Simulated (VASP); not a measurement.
# SrHfO3 (Pnma) in VASP: dielectric tensor with LDA

Aim: the dielectric tensor of SrHfO3 with LDA.

Everything below comes from runs of VASP 6.6.1. Logs are shortened: lines on timing, memory, paths and dates and some standing lists are left out, and cuts for length are marked.

## 1. The structure

It takes space group Pnma (No. 62, orthorhombic). Conventional cell: a = 5.714 Å, b = 8.040 Å, c = 5.682 Å, α = 90.00°, β = 90.00°, γ = 90.00°. Around Sr (site symmetry m) lie 6 O at 2.48 to 2.73 Å. Hf (site symmetry -1) has 6 O at 2.05 to 2.06 Å as nearest neighbours. O (site symmetry m) has 2 Hf at 2.05 Å as nearest neighbours. Around O (site symmetry 1) lie 2 Hf at 2.06 Å.

The cell was built by a generator and needn't be a form met in nature.

## 2. Dielectric tensor, LDA

Contents of INCAR:

```
  PREC = Accurate
  ENCUT = 520
  EDIFF = 1E-8
  ISMEAR = 0
  SIGMA = 0.05
  LREAL = F
  LASPH = T
  NELM = 100
  ALGO = Normal
  ISIF = 2
  LWAVE = F
  LCHARG = F
  GGA = CA
  LEPSILON = T
```

Contents of KPOINTS:

```
Automatic mesh
0
Gamma
  3 2 3
```

Contents of POSCAR:

```
SrHfO3
1.0
    5.7144110000      0.0000000000      0.0000000000
    0.0000000000      8.0398530000      0.0000000000
    0.0000000000      0.0000000000      5.6823450000
Sr Hf O
4 4 12
Direct
    0.5292960000      0.2500000000      0.0071152000
    0.4707040000      0.7500000000      0.9928850000
    0.9707040000      0.7500000000      0.5071150000
    0.0292960000      0.2500000000      0.4928850000
    0.0000000000      0.0000000000      0.0000000000
    0.0000000000      0.5000000000      0.0000000000
    0.5000000000      0.0000000000      0.5000000000
    0.5000000000      0.5000000000      0.5000000000
    0.9838580000      0.2500000000      0.9271400000
    0.0161420000      0.7500000000      0.0728600000
    0.5161420000      0.7500000000      0.4271400000
    0.4838580000      0.2500000000      0.5728600000
    0.2832210000      0.0388290000      0.2166840000
    0.7167790000      0.5388290000      0.7833160000
    0.2167790000      0.9611710000      0.7166840000
    0.7832220000      0.4611710000      0.2833160000
    0.7167790000      0.9611710000      0.7833160000
    0.2832210000      0.4611710000      0.2166840000
    0.7832220000      0.0388290000      0.2833160000
    0.2167790000      0.5388290000      0.7166840000
```

Potentials or basis: VASP PAW LDA potentials, release 64 (Sr_sv, Hf_pv, O).

Run with:

```bash
$ cat potpaw_LDA.64/Sr_sv/POTCAR potpaw_LDA.64/Hf_pv/POTCAR potpaw_LDA.64/O/POTCAR > POTCAR
$ mpirun -np 1 vasp_std > vasp.out
```

OUTCAR:

```text
PREC = Accurate
   ENCUT = 520
   EDIFF = 1E-8
   ISMEAR = 0
   LREAL = F
   LASPH = T
   NELM = 100
   ISIF = 2
   GGA = CA
   LEPSILON = T

 ion  position               nearest neighbor table
   1  0.529  0.250  0.007-  12 2.48  13 2.51  18 2.51   9 2.64  16 2.73  19 2.73  14 2.86  17 2.86
                             9 3.15  12 3.23   6 3.36   5 3.36  20 3.36  15 3.36   8 3.45   7 3.45
   2  0.471  0.750  0.993-  11 2.48  14 2.51  17 2.51  10 2.64  15 2.73  20 2.73  18 2.86  13 2.86
                            10 3.15  11 3.23   6 3.36   5 3.36  16 3.36  19 3.36   8 3.45   7 3.45
   3  0.971  0.750  0.507-  10 2.48  15 2.51  20 2.51  11 2.64  17 2.73  14 2.73  19 2.86  16 2.86
                            11 3.15  10 3.23   7 3.36   8 3.36  13 3.36  18 3.36   5 3.45   6 3.45
   4  0.029  0.250  0.493-   9 2.48  16 2.51  19 2.51  12 2.64  18 2.73  13 2.73  15 2.86  20 2.86
                            12 3.15   9 3.23   7 3.36   8 3.36  17 3.36  14 3.36   5 3.45   6 3.45
   5  0.000  0.000  0.000-   9 2.05  10 2.05  19 2.06  15 2.06  17 2.06  13 2.06   2 3.36   1 3.36
                             3 3.45   4 3.45   3 3.52   4 3.52   2 3.63   1 3.63
   6  0.000  0.500  0.000-   9 2.05  10 2.05  16 2.06  20 2.06  18 2.06  14 2.06   2 3.36   1 3.36
                             3 3.45   4 3.45   3 3.52   4 3.52   2 3.63   1 3.63
   7  0.500  0.000  0.500-  11 2.05  12 2.05  13 2.06  17 2.06  15 2.06  19 2.06   3 3.36   4 3.36
                             1 3.45   2 3.45   2 3.52   1 3.52   4 3.63   3 3.63
   8  0.500  0.500  0.500-  11 2.05  12 2.05  14 2.06  18 2.06  20 2.06  16 2.06   3 3.36   4 3.36
                             1 3.45   2 3.45   2 3.52   1 3.52   4 3.63   3 3.63
   9  0.984  0.250  0.927-   5 2.05   6 2.05   4 2.48   1 2.64   1 3.15   4 3.23
  10  0.016  0.750  0.073-   5 2.05   6 2.05   3 2.48   2 2.64   2 3.15   3 3.23
  11  0.516  0.750  0.427-   7 2.05   8 2.05   2 2.48   3 2.64   3 3.15   2 3.23
  12  0.484  0.250  0.573-   7 2.05   8 2.05   1 2.48   4 2.64   4 3.15   1 3.23
  13  0.283  0.039  0.217-   7 2.06   5 2.06   1 2.51   4 2.73   2 2.86   3 3.36
  14  0.717  0.539  0.783-   8 2.06   6 2.06   2 2.51   3 2.73   1 2.86   4 3.36
  15  0.217  0.961  0.717-   5 2.06   7 2.06   3 2.51   2 2.73   4 2.86   1 3.36
  16  0.783  0.461  0.283-   6 2.06   8 2.06   4 2.51   1 2.73   3 2.86   2 3.36
  17  0.717  0.961  0.783-   7 2.06   5 2.06   2 2.51   3 2.73   1 2.86   4 3.36
  18  0.283  0.461  0.217-   8 2.06   6 2.06   1 2.51   4 2.73   2 2.86   3 3.36
  19  0.783  0.039  0.283-   5 2.06   7 2.06   4 2.51   1 2.73   3 2.86   2 3.36
  20  0.217  0.539  0.717-   6 2.06   8 2.06   3 2.51   2 2.73   4 2.86   1 3.36

  LATTYP: Found a simple orthorhombic cell.
 ALAT       =     5.6823450000
 B/A-ratio  =     1.0056430928
 C/A-ratio  =     1.4148829401

  Lattice vectors:

 A1 = (   0.0000000000,   0.0000000000,   5.6823450000)
 A2 = (   5.7144110000,   0.0000000000,   0.0000000000)
 A3 = (   0.0000000000,   8.0398530000,   0.0000000000)

Analysis of symmetry for initial positions (statically):
=====================================================================
 Subroutine PRICEL returns:
 Original cell was already a primitive cell.

 Routine SETGRP: Setting up the symmetry group for a
 simple orthorhombic supercell.

 Subroutine GETGRP returns: Found  8 space group operations
 (whereof  2 operations were pure point group operations)
 out of a pool of  8 trial point group operations.

The static configuration has the point symmetry S_2 .
 The point group associated with its full space group is D_2h.

Analysis of symmetry for dynamics (positions and initial velocities):
=====================================================================
 Subroutine PRICEL returns:
 Original cell was already a primitive cell.

 Routine SETGRP: Setting up the symmetry group for a
 simple orthorhombic supercell.

 Subroutine GETGRP returns: Found  8 space group operations
 (whereof  2 operations were pure point group operations)
 out of a pool of  8 trial point group operations.

The dynamic configuration has the point symmetry S_2 .
 The point group associated with its full space group is D_2h.

 Subroutine INISYM returns: Found  8 space group operations
 (whereof  2 operations are pure point group operations),
 and found     1 'primitive' translations

----------------------------------------------------------------------------------------

                                     Primitive cell

  volume of cell :     261.0641

  direct lattice vectors                    reciprocal lattice vectors
     5.714411000  0.000000000  0.000000000     0.174996163  0.000000000  0.000000000
     0.000000000  8.039853000  0.000000000     0.000000000  0.124380384  0.000000000
     0.000000000  0.000000000  5.682345000     0.000000000  0.000000000  0.175983683

  length of vectors
     5.714411000  8.039853000  5.682345000     0.174996163  0.124380384  0.175983683
[... 886 lines left out ...]

 VOLUME and BASIS-vectors are now :
 -----------------------------------------------------------------------------
  energy-cutoff  :      520.00
  volume of cell :      261.06
      direct lattice vectors                 reciprocal lattice vectors
     5.714411000  0.000000000  0.000000000     0.174996163  0.000000000  0.000000000
     0.000000000  8.039853000  0.000000000     0.000000000  0.124380384  0.000000000
     0.000000000  0.000000000  5.682345000     0.000000000  0.000000000  0.175983683

 POSITION                                       TOTAL-FORCE (eV/Angst)
 -----------------------------------------------------------------------------------
      3.02461      2.00996      0.04043         0.007321      0.000000     -0.014485
      2.68980      6.02989      5.64192        -0.007321      0.000000      0.014485
      5.54700      6.02989      2.88160        -0.007321      0.000000     -0.014485
      0.16741      2.00996      2.80074         0.007321     -0.000000      0.014485
      0.00000      0.00000      0.00000         0.000000      0.000000      0.000000
      0.00000      4.01993      0.00000         0.000000      0.000000      0.000000
[... 12 lines left out ...]
      4.47565      0.31218      1.60990        -0.002011     -0.013410     -0.005350
      1.23876      4.33211      4.07245         0.002011     -0.013410      0.005350
 -----------------------------------------------------------------------------------
    total drift:                               -0.012827     -0.000000      0.000063

  FREE ENERGIE OF THE ION-ELECTRON SYSTEM (eV)
  ---------------------------------------------------
  free  energy   TOTEN  =      -189.7474367891 eV

  energy  without entropy=     -189.7474367891  energy(sigma->0) =     -189.74743679

 HEAD OF MICROSCOPIC STATIC DIELECTRIC TENSOR (INDEPENDENT PARTICLE, excluding Hartree and local field effects)
 ------------------------------------------------------
           4.674140     0.000000     0.000000
           0.000000     4.698595     0.000000
          -0.000000     0.000000     4.708003
 ------------------------------------------------------

 Free energy of the ion-electron system (eV)
  ---------------------------------------------------
  ---------------------------------------------------
  free energy    TOTEN  =        -2.62703418 eV

  energy without entropy =       -2.62703418

------------------------ aborting loop because EDIFF is reached ----------------------------------------

--------------------------------------- Ionic step        2  -------------------------------------------

------------------------ aborting loop because EDIFF is reached ----------------------------------------

--------------------------------------- Ionic step        3  -------------------------------------------

 Free energy of the ion-electron system (eV)
  ---------------------------------------------------
  ---------------------------------------------------
  free energy    TOTEN  =        -2.64054134 eV

  energy without entropy =       -2.64054134

------------------------ aborting loop because EDIFF is reached ----------------------------------------

 PIEZOELECTRIC TENSOR FIELD DIRECTION 3  (e Angst)
 -----------------------------------------------------------------------------
     0.00006  0.00000  0.00000           ( -0.00005  0.00000  0.00000)
     0.00000  0.00550  0.00000           (  0.00000 -0.00002  0.00000)
     0.00000  0.00000 -0.00957           (  0.00000  0.00000 -0.00011)

 PIEZOELECTRIC TENSOR FIELD DIRECTION 3  (C/m^2)
 -----------------------------------------------------------------------------
     0.00000  0.00000  0.00000
     0.00000  0.00034  0.00000
     0.00000  0.00000 -0.00059

 MACROSCOPIC STATIC DIELECTRIC TENSOR (including local field effects in DFT)
 ------------------------------------------------------
           4.488269     0.000000     0.000000
           0.000000     4.506171     0.000000
           0.000000     0.000000     4.506306
 ------------------------------------------------------

 PIEZOELECTRIC TENSOR (including local field effects)  for field in x, y, z        (e  Angst)
          XX          YY          ZZ          XY          YZ          ZX
  --------------------------------------------------------------------------------
  x     0.00000     0.00000     0.00000     0.00000     0.00000     0.00000
  y     0.00000     0.00000     0.00000     0.00000     0.00000     0.00000
  z     0.00000     0.00000     0.00000     0.00000     0.00000     0.00000

 PIEZOELECTRIC TENSOR (including local field effects)  for field in x, y, z        (C/m^2)
          XX          YY          ZZ          XY          YZ          ZX
  --------------------------------------------------------------------------------
  x     0.00000     0.00000     0.00000     0.00000     0.00000     0.00000
  y     0.00000     0.00000     0.00000     0.00000     0.00000     0.00000
  z     0.00000     0.00000     0.00000     0.00000     0.00000     0.00000

 BORN EFFECTIVE CHARGES (including local field effects) (in |e|, cummulative output)
 ---------------------------------------------------------------------------------
 ion    1
    1     2.48703     0.00000    -0.12517
    2     0.00000     2.47197     0.00000
    3    -0.11840     0.00000     2.56841
 ion    2
    1     2.48703     0.00000    -0.12517
    2     0.00000     2.47197     0.00000
    3    -0.11840     0.00000     2.56841
 ion    3
    1     2.48703     0.00000     0.12517
    2     0.00000     2.47197     0.00000
    3     0.11840     0.00000     2.56841
 ion    4
    1     2.48703     0.00000     0.12517
    2     0.00000     2.47197     0.00000
    3     0.11840     0.00000     2.56841
 ion    5
[... 48 lines left out ...]
    1    -3.18782    -0.05856    -1.26266
    2    -0.07469    -1.87459     0.00191
    3    -1.23231     0.00119    -3.14890
 ion   18
    1    -3.18782     0.05856    -1.26266
    2     0.07469    -1.87459    -0.00191
    3    -1.23231    -0.00119    -3.14890
 ion   19
    1    -3.18782    -0.05856     1.26266
    2    -0.07469    -1.87459    -0.00191
    3     1.23231    -0.00119    -3.14890
 ion   20
    1    -3.18782     0.05856     1.26266
    2     0.07469    -1.87459     0.00191
    3     1.23231     0.00119    -3.14890
```

Wall time 37 min (1 thread of AMD EPYC 9R45 (Zen 5), shared host); peak memory 0.63 GiB.

What came out:

```
Band gap on the k mesh                  : 4.18 eV, direct
Electronic dielectric tensor (diagonal) : 4.49, 4.51, 4.51
Born charges (mean of the diagonal)     : Sr +2.51; Hf +5.73; O -2.77, -2.74 e
```

Electronic dielectric tensor:
```
4.49 0.00 0.00
0.00 4.51 0.00
0.00 0.00 4.51
```

Born effective charge tensors (e):
atom 1, Sr
```
 2.49  0.00 -0.13
 0.00  2.47  0.00
-0.12  0.00  2.57
```
atom 2, Sr
```
 2.49  0.00 -0.13
 0.00  2.47  0.00
-0.12  0.00  2.57
```
atom 3, Sr
```
2.49 0.00 0.13
0.00 2.47 0.00
0.12 0.00 2.57
```
atom 4, Sr
```
2.49 0.00 0.13
0.00 2.47 0.00
0.12 0.00 2.57
```
atom 5, Hf
```
 5.70 -0.07 -0.15
-0.10  5.76 -0.25
 0.26  0.42  5.74
```
atom 6, Hf
```
 5.70  0.07 -0.15
 0.10  5.76  0.25
 0.26 -0.42  5.74
```
atom 7, Hf
```
 5.70 -0.07  0.15
-0.10  5.76  0.25
-0.26 -0.42  5.74
```
atom 8, Hf
```
 5.70  0.07  0.15
 0.10  5.76 -0.25
-0.26  0.42  5.74
```
atom 9, O
```
-1.81  0.00  0.08
 0.00 -4.48  0.00
 0.03  0.00 -2.01
```
atom 10, O
```
-1.81  0.00  0.08
 0.00 -4.48  0.00
 0.03  0.00 -2.01
```
atom 11, O
```
-1.81  0.00 -0.08
 0.00 -4.48  0.00
-0.03  0.00 -2.01
```
atom 12, O
```
-1.81  0.00 -0.08
 0.00 -4.48  0.00
-0.03  0.00 -2.01
```
atom 13, O
```
-3.19 -0.06 -1.26
-0.07 -1.87  0.00
-1.23  0.00 -3.15
```
atom 14, O
```
-3.19  0.06 -1.26
 0.07 -1.87  0.00
-1.23  0.00 -3.15
```
atom 15, O
```
-3.19 -0.06  1.26
-0.07 -1.87  0.00
 1.23  0.00 -3.15
```
atom 16, O
```
-3.19  0.06  1.26
 0.07 -1.87  0.00
 1.23  0.00 -3.15
```
atom 17, O
```
-3.19 -0.06 -1.26
-0.07 -1.87  0.00
-1.23  0.00 -3.15
```
atom 18, O
```
-3.19  0.06 -1.26
 0.07 -1.87  0.00
-1.23  0.00 -3.15
```
atom 19, O
```
-3.19 -0.06  1.26
-0.07 -1.87  0.00
 1.23  0.00 -3.15
```
atom 20, O
```
-3.19  0.06  1.26
 0.07 -1.87  0.00
 1.23  0.00 -3.15
```

Caveat: spin-orbit coupling is left out, which moves the levels of the heavy elements; an odd mesh through Γ misses points on the zone boundary, where band edges often lie.
